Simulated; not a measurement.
Level of theory: DFT PBE, scalar-relativistic, plane waves, PAW. Each cell gets a short relaxation within its symmetry: 420 eV, a coarse mesh through Γ, smearing of 0.15 eV, at most 16 steps to 0.08 eV/Å and 0.8 GPa. No spin polarisation. Energies are free energies per atom, good to some tens of meV/atom, end volumes are rough, and groups of ends are read at 0.1 Å.

These relaxed cells of Li₄BrF₃ both derive from the rock-salt structure, more or less distorted, and differ in how Br and F are arranged on its sites.

Cell 1.

```cif
data_structure
_symmetry_space_group_name_H-M 'R-3m:H'
_symmetry_Int_Tables_number 166
_cell_length_a 3.2417
_cell_length_b 3.2417
_cell_length_c 30.6856
_cell_angle_alpha 90.000
_cell_angle_beta 90.000
_cell_angle_gamma 120.000
_cell_volume 279.27
loop_
_atom_site_label
_atom_site_type_symbol
_atom_site_symmetry_multiplicity
_atom_site_Wyckoff_symbol
_atom_site_fract_x
_atom_site_fract_y
_atom_site_fract_z
_atom_site_occupancy
Li1 Li 6 c 0.66667 0.33333 0.72340 1
Li2 Li 6 c 0.33333 0.66667 0.79736 1
Br1 Br 3 a 0.00000 0.00000 0.00000 1
F1 F 6 c 0.00000 0.00000 0.76089 1
F2 F 3 b 0.66667 0.33333 0.83333 1
```

Cell 2.

```cif
data_structure
_symmetry_space_group_name_H-M 'Pm-3m'
_symmetry_Int_Tables_number 221
_cell_length_a 4.6197
_cell_length_b 4.6197
_cell_length_c 4.6197
_cell_angle_alpha 90.000
_cell_angle_beta 90.000
_cell_angle_gamma 90.000
_cell_volume 98.59
loop_
_atom_site_label
_atom_site_type_symbol
_atom_site_symmetry_multiplicity
_atom_site_Wyckoff_symbol
_atom_site_fract_x
_atom_site_fract_y
_atom_site_fract_z
_atom_site_occupancy
Li1 Li 3 d 0.50000 0.00000 0.00000 1
Li2 Li 1 b 0.50000 0.50000 0.50000 1
Br1 Br 1 a 0.00000 0.00000 0.00000 1
F1 F 3 c 0.00000 0.50000 0.50000 1
```

Question: Which ordering is lower in energy, and by how much?

Answer: Cell 1 (R-3m) is lower; cell 2 (Pm-3m) lies about 0.08 eV/atom higher. Cell 1, 11.6 Å³/atom: around Li on its first site lie 3 F at 2.20 Å and 3 Br at 2.56 Å; Li on its second site is surrounded by 6 F at 2.17–2.18 Å; Br is surrounded by 6 Li at 2.56 Å; F on a site of symmetry 3m has 6 Li at 2.18–2.20 Å; 1 more site not described. Cell 2, 12.3 Å³/atom: Li on a site of symmetry 4/mmm has 2 Br at 2.31 Å and 4 F at 2.31 Å; Li on a site of symmetry m-3m has 6 F at 2.31 Å; Br has 6 Li at 2.31 Å; around F lie 6 Li at 2.31 Å. Another cell of the search lies lower still, by about 0.15 eV/atom.

Cells relaxed within their symmetry can be saddle points. Other orderings may lie lower.

Timing: of two of the runs behind this (PBE cell relaxation; inputs of 8 atoms), the shorter took 2.8 s of wall time and the longer 7.1 s, on one thread of Intel Xeon 6975P-C (Granite Rapids). Launch command: `dft run input.yaml --threads 1 --pin off --max-ram 2560MiB --backend cpu --events-out ev --progress --plain --runs-dir out`. The hosts were shared, so the times are rough. The program was a development build.
